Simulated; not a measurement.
All numbers below come from DFT PBE, scalar-relativistic, plane waves, PAW. Settings of the last relaxation (16-atom cell): 420 eV, 4×4×4 k points, Gaussian smearing of 0.02 eV, no spin polarisation.

Energies over the elements count from the elements' standard structures at the same level, with no fitted energy shifts.

Task: Suggest a trial structure for an orthorhombic semiconductor with formula MgCd3Se4, with a gap near 1.0 eV, a formation energy near −0.79 eV/atom and about 29 Å³ per atom, in a cell of 16 atoms. Its symmetry should be Pmn2_1 (No. 31).

Result: MgCd3Se4, space group Pmn2_1 (No. 31). Around Mg lie 4 Se at 2.60 Å; Cd on a site of symmetry 1 has 4 Se at 2.68–2.69 Å; Cd on a site of symmetry m is surrounded by 4 Se at 2.68–2.69 Å; Se on a site of symmetry 1 has 1 Mg at 2.60 Å and 3 Cd at 2.68–2.69 Å; 2 more sites not described.

```cif
data_structure
_symmetry_space_group_name_H-M 'Pmn2_1'
_symmetry_Int_Tables_number 31
_cell_length_a 8.6972
_cell_length_b 7.5274
_cell_length_c 7.0902
_cell_angle_alpha 90.000
_cell_angle_beta 90.000
_cell_angle_gamma 90.000
_cell_volume 464.18
loop_
_atom_site_label
_atom_site_type_symbol
_atom_site_symmetry_multiplicity
_atom_site_Wyckoff_symbol
_atom_site_fract_x
_atom_site_fract_y
_atom_site_fract_z
_atom_site_occupancy
Mg1 Mg 2 a 0.00000 0.83285 0.99891 1
Cd1 Cd 4 b 0.25030 0.66687 0.49999 1
Cd2 Cd 2 a 0.00000 0.16469 0.49943 1
Se1 Se 4 b 0.24484 0.67029 0.87875 1
Se2 Se 2 a 0.00000 0.15871 0.87826 1
Se3 Se 2 a 0.00000 0.83140 0.36593 1
```

| Item | Value |
| --- | --- |
| Volume per atom | 29.01 Å³ |
| Density | 4.85 g/cm³ |
| Formation energy | −0.786 eV/atom |
| Gap on the 4×4×4 mesh of the 16-atom cell | 1.04 eV |

It was reached by relaxing an invented guess, and it needn't be the stable form of this composition. The answer needn't be unique; the calculation gave this one.

Kohn–Sham gaps at this level usually fall short of measured ones. The reference form of Se is held partly by dispersion forces, which this level lacks. A later test with randomly moved atoms came back to the same energy, though modes that don't fit the test's cell weren't probed.

Cost: of two of the runs behind this (PBE cell relaxation; inputs of 16 atoms), the shorter needed 2.9 min of wall time and the longer 21 min, on one thread of Arm Neoverse V1. Launch command: `dft run input.yaml --threads 1 --pin off --max-ram 2560MiB --backend cpu --events-out ev --progress --plain --runs-dir out`. The hosts were shared, and the program was a development build.
